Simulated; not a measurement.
## Si₅C₃ under compression: one row to predict

The cell was found from a proposed guess, not taken from experiment.

The calculation used DFT PBE, scalar-relativistic, plane waves, PAW. Settings of the last relaxation (8-atom cell): 420 eV, 10×10×4 k points, Gaussian smearing of 0.10 eV, no spin polarisation.

Space group P-4m2 (No. 115). a = 3.212 Å, b = 3.212 Å, c = 9.579 Å, α = 90.00°, β = 90.00°, γ = 90.00°
```json
{"atom": "Si", "site": "2g", "symmetry": "2mm.", "x": "0.5000", "y": "0.0000", "z": "0.3890"}
{"atom": "Si", "site": "2g", "symmetry": "2mm.", "x": "0.0000", "y": "0.5000", "z": "0.1692"}
{"atom": "Si", "site": "1a", "symmetry": "-4m2", "x": "0.0000", "y": "0.0000", "z": "0.0000"}
{"atom": "C", "site": "2f", "symmetry": "2mm.", "x": "0.5000", "y": "0.5000", "z": "0.2778"}
{"atom": "C", "site": "1d", "symmetry": "-4m2", "x": "0.0000", "y": "0.0000", "z": "0.5000"}
```

The cell was set to several volumes, with shape and atoms relaxed at each where symmetry leaves them free. Pressure is positive in compression, and energies count from the lowest row. No row has a gap on its mesh.

```tsv
row	V (Å³/atom)	P (GPa)	ΔE (meV/atom)
1	10.871	26.85	110.8
2	11.242	18.47	58.7
3	11.613	?	?
4	11.983	5.17	5.8
5	12.354	0.02	0.0
6	12.724	-4.40	5.2
7	13.095	-8.19	19.9
8	13.589	-12.44	51.9
```

Question: Find B = −V·ΔP/ΔV from rows 4 and 6 and from rows 1 and 2, and from the two its slope B′ and its value B0 at zero pressure.

Answer: Rows 4 and 6 give −(11.983 + 12.724)/2 × (-4.40 − (5.17))/(12.724 − 11.983) = 159.5 GPa at a mean pressure of 0.38 GPa. Rows 1 and 2 give −(10.871 + 11.242)/2 × (18.47 − (26.85))/(11.242 − 10.871) = 249.7 GPa at a mean pressure of 22.66 GPa. So B′ = (249.7 − 159.5)/(22.66 − (0.38)) = 4.05 and B0 = 159.5 − 4.05 × (0.38) = 158.0 GPa. A third-order Birch–Murnaghan fit to all the energies gives B0 = 159.4 GPa and B′ = 4.3.

Question: Estimate the pressure and energy of row 3.

Answer: From row 5, V0 = 12.354 × (1 + (0.02)/158.0) = 12.356 Å³/atom. Murnaghan's form P = (B0/B′)·[(V0/V)^B′ − 1] gives (158.0/4.05) × [(12.356/11.613)^4.05 − 1] = 11.14 GPa; the computed pressure is 11.26 GPa, so the estimate is off by -0.12 GPa. The work of compression from row 4, with the mean of the two pressures, gives ΔE = 5.8 + (11.14 + 5.17)/2 × (11.983 − 11.613)/160.2 × 1000 = 24.6 meV/atom (1 eV/Å³ = 160.2 GPa); the computed value is 24.5 meV/atom.

All volumes keep the k mesh of the relaxed cell. Symmetry constrained the relaxation, so the result can be a saddle point.

Wall times with 8 atoms in the input, where recorded: PBE fixed-volume relaxation (7 runs), 53 to 82 s each; PBE cell relaxation (2 runs), 35 s to 1.9 min each. They ran on one thread of Arm Neoverse V1. Launch command: `dft run input.yaml --threads 1 --pin off --max-ram 2560MiB --backend cpu --events-out ev --progress --plain --runs-dir out`. The times give a sense of scale, and aren't a controlled comparison. The hosts were shared, and the program was a development build.
